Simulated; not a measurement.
Level of theory: DFT PBE, scalar-relativistic, plane waves, PAW. All cells share a 420 eV cutoff and Γ-centred k meshes spaced at most about 0.3 Å⁻¹ (about 0.25 or finer for metals, 2π included). No spin polarisation.

Each guess is relaxed in cell and atoms at zero pressure, on a coarse mesh first where it starts far from rest and then on a converged one. The steps can't lower the symmetry of the start, but it can rise. Energies are static (0 K, no zero-point motion).

Two unrelaxed guesses for ScAlSbP3:

A.

Space group P4/mmm (No. 123). a = 4.224 Å, b = 4.224 Å, c = 8.135 Å, α = 90.00°, β = 90.00°, γ = 90.00°
```
atom  site  symmetry       x       y       z
  Sc    1a     4/mmm  0.0000  0.0000  0.0000
  Al    1d     4/mmm  0.5000  0.5000  0.5000
  Sb    1c     4/mmm  0.5000  0.5000  0.0000
   P    2e      mmm. 0.0000  0.5000  0.5000
   P    1b     4/mmm  0.0000  0.0000  0.5000
```

B.

Space group Amm2 (No. 38). a = 6.106 Å, b = 6.818 Å, c = 6.792 Å, α = 90.00°, β = 90.00°, γ = 90.00°
| atom | site | symmetry | x | y | z |
| --- | --- | --- | --- | --- | --- |
| Sc | 2a | mm2 | 0.0000 | 0.0000 | 0.0740 |
| Al | 2a | mm2 | 0.0000 | 0.0000 | 0.7193 |
| Sb | 2b | mm2 | 0.5000 | 0.0000 | 0.1258 |
| P | 2a | mm2 | 0.0000 | 0.0000 | 0.5005 |
| P | 4e | m.. | 0.5000 | 0.7935 | 0.2978 |

Task: Do they relax into the same structure? If not, which is lower?

Result: No. A ends lower, by 84 meV/atom. A: P4/mmm at 24.2 Å³/atom → P4/mmm at 20.6 Å³/atom; B: Amm2 at 23.6 Å³/atom → Amm2 at 23.8 Å³/atom. Counting P or Sb atoms around Al and Sc (for each partner element, those within 1.25 times its shortest distance or 1.15 times the sum of covalent radii, where it is the nearest in units of that sum or under 1.3; a plus sign parts groups by distance over the sum of covalent radii), the end of A has Sc 6, Al 6 and the end of B has Sc 5+2, Al 3. The end of A holds P–P nets (shortest 2.37 Å); the end of B holds P–P pairs (shortest 2.28 Å). End of A. Conventional cell: a = 4.740 Å, c = 5.514 Å. Sc is surrounded by 2 P at 2.76 Å and 4 Sb at 3.35 Å; Al is surrounded by 4 P at 2.37 Å and 2 Sb at 2.76 Å; Sb has 2 Al at 2.76 Å and 4 Sc at 3.35 Å; around P on a site of symmetry mmm lie 2 Al at 2.37 Å and 2 P at 2.37 Å; 1 more site not described. End of B. Conventional cell: a = 4.869 Å, b = 6.974 Å, c = 8.417 Å. Around Sc lie 1 P at 2.46 Å, 4 P at 2.69 Å and 2 Sb at 3.41 Å; around Al lie 1 P at 2.25 Å and 2 Sb at 2.77 Å; Sb is surrounded by 2 P at 2.55 Å, 2 Al at 2.77 Å and 2 P at 3.04 Å; around P on a site of symmetry mm2 lie 1 Al at 2.25 Å and 1 Sc at 2.46 Å; 1 more site not described.

Ends held by symmetry can be saddle points. These runs have no spin–orbit coupling, which can matter for Sb.
